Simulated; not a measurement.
Computed with DFT PBE, scalar-relativistic, plane waves, PAW. Settings: cutoff 420 eV, Γ-centred meshes spaced at most about 0.3 Å⁻¹, and about 0.25 Å⁻¹ or finer for metals (2π included), Gaussian smearing. No spin polarisation.

All energies are static (0 K, no zero-point motion).

Problem. Which of these relaxed structures of Na₃GeBH₂ is the lowest in energy?
1.

```
CELL_PARAMETERS angstrom
4.09425 -3.64976 0.00000
4.09425 3.64976 0.00000
-3.15683 0.00000 4.03822
ATOMIC_POSITIONS crystal
Na 0.04503 0.48436 0.11387
Na 0.48436 0.04503 0.11387
Na 0.69911 0.69911 0.55256
Ge 0.41633 0.41633 0.77489
B 0.11090 0.11090 0.40541
H 0.02821 0.02821 0.10391
H 0.97302 0.97302 0.43748
```

2.

```
CELL_PARAMETERS angstrom
6.98602 0.00000 0.00000
-3.49301 6.05007 0.00000
0.00000 0.00000 3.72656
ATOMIC_POSITIONS crystal
Na 0.40966 0.00000 0.00000
Na 0.00000 0.40966 0.00000
Na 0.59034 0.59034 0.00000
Ge 0.00000 0.00000 0.50000
B 0.00000 0.00000 0.00000
H 0.33333 0.66667 0.00000
H 0.66667 0.33333 0.00000
```

3.

```
CELL_PARAMETERS angstrom
6.61977 0.00000 0.00000
-3.30988 5.73289 0.00000
0.00000 0.00000 3.65640
ATOMIC_POSITIONS crystal
Na 0.50000 0.00000 0.50000
Na 0.00000 0.50000 0.50000
Na 0.50000 0.50000 0.50000
Ge 0.00000 0.00000 0.50000
B 0.00000 0.00000 0.00000
H 0.33333 0.66667 0.85429
H 0.66667 0.33333 0.14571
```

Solution. 1. The next of these, cell 2, lies 261 meV/atom higher. Forms: cell 1 Cm; cell 2 P-62m; cell 3 P-3m1. Counting B, Ge or Na atoms around H (for each partner element, those within 1.25 times its shortest distance or 1.15 times the sum of covalent radii, where it is the nearest in units of that sum or under 1.3; a plus sign parts groups by distance over the sum of covalent radii; a slash parts the counts of unlike sites): cell 1 has H 1+3/1+3+2; cell 2 has H 3; cell 3 has H 3. All come from invented guesses.

For metals, differences of a few meV/atom aren't resolved. With hydrogen, zero-point motion can shift such differences by 10 meV/atom or more. Cells relaxed within their symmetry can be saddle points. Some candidate types were left out of the draw beforehand, so a known form may be missing.
